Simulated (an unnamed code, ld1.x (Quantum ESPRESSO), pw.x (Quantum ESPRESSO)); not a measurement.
# Equation-of-state test of one PAW potential (Al (Z = 13))

Al, PAW, made with ld1.x (Quantum ESPRESSO) 7.5 (PBE, scalar-relativistic). Core [Ne], reference 3s2 3p1. Waves: 3s (bound): rcut 2.00, rcutus 2.15 bohr; 3s channel at 0.15 Ry: rcut 2.00, rcutus 2.15 bohr; 3p (bound): rcut 1.65, rcutus 2.40 bohr; 3p channel at 2.6 Ry: rcut 1.65, rcutus 2.40 bohr; 3d channel at 0.5 Ry: rcut 1.70, rcutus 1.85 bohr. Local part: all-electron potential smoothed inside 1.95 bohr (lloc = -1). Core correction: Bessel-smoothed model core, default radius (core density twice the valence density). Augmentation charge: PSQ, inside the norm-conserving radii.

Atomic tests: cutoffs needed: 6 Ry and 8 Ry (the cutoffs (Ry, on a coarse ladder) from which the occupation-weighted sum of valence levels, in a spherical-Bessel basis at the reference potential, stays within 10 and 1 mRy of its value at 400 Ry); ghost test: no extra level below or beside the all-electron valence levels (s, p, d, f tested) (spherical-Bessel basis up to 400 Ry, 20 bohr box); largest excitation error: -19 meV (all-electron minus pseudo) for 3s1 3p0, out of 7 test configurations.

Crystal test: bcc Al in pw.x 7.5, no spin, 14³ k-points, Fermi–Dirac smearing 0.01 Ry, cutoffs 40/320 Ry. The lattice is a test structure that the element need not adopt, and mesh and smearing are coarse.

pw.x input:

```
&control
  calculation='scf', prefix='x', pseudo_dir='./', outdir='./tmp', tstress=.true., disk_io='low'
/
&system
  ibrav=0, nat=1, ntyp=1, ecutwfc=40, ecutrho=320, nbnd=8,
  occupations='smearing', smearing='fd', degauss=0.01
/
&electrons
  conv_thr=1e-09, mixing_beta=0.4, electron_maxstep=70
/
ATOMIC_SPECIES
Al 1.0 Al.UPF
CELL_PARAMETERS angstrom
  -1.61805716 1.61805716 1.61805716
  1.61805716 -1.61805716 1.61805716
  1.61805716 1.61805716 -1.61805716
ATOMIC_POSITIONS crystal
Al 0.0000 0.0000 0.0000
K_POINTS automatic
14 14 14 0 0 0
```

```bash
pw.x < Al.scf.in > Al.scf.out
```

**Question.** How does the run end?

**Answer.** It converges; the pressure is 0.11 GPa against 0.07 GPa from all-electron LAPW.  The log shows:

```
Message from routine setup:
     using ibrav=0 with symmetry is DISCOURAGED, use correct ibrav instead
     lattice parameter (alat)  =       5.2961  a.u.
     unit-cell volume          =     114.3505 (a.u.)^3
     number of electrons       =         3.00
     number of Kohn-Sham states=            8
     kinetic-energy cutoff     =      40.0000  Ry
     charge density cutoff     =     320.0000  Ry
     scf convergence threshold =      1.0E-09
     Exchange-correlation= SLA  PW   PBX  PBC
     number of k points=   104  Fermi-Dirac smearing, width (Ry)=  0.0100
     iteration #  1     ecut=    40.00 Ry     beta= 0.40
     total energy              =     -39.49708552 Ry
     estimated scf accuracy    <       0.00513117 Ry
     iteration #  2     ecut=    40.00 Ry     beta= 0.40
     total energy              =     -39.49652540 Ry
     estimated scf accuracy    <       0.00165840 Ry
     iteration #  3     ecut=    40.00 Ry     beta= 0.40
     total energy              =     -39.49656943 Ry
     estimated scf accuracy    <       0.00000116 Ry
     iteration #  4     ecut=    40.00 Ry     beta= 0.40
     total energy              =     -39.49656967 Ry
     estimated scf accuracy    <          6.7E-09 Ry
     iteration #  5     ecut=    40.00 Ry     beta= 0.40
     the Fermi energy is     7.6367 ev
!    total energy              =     -39.49656967 Ry
     estimated scf accuracy    <          2.1E-10 Ry
     smearing contrib. (-TS)   =      -0.00174007 Ry
     convergence has been achieved in   5 iterations
          total   stress  (Ry/bohr**3)                   (kbar)     P=        1.15
```

Cost: one of the runs behind this needed 3.2 s on one thread of Intel Xeon Platinum 8375C. The machine was shared with other jobs, which can slow a run.
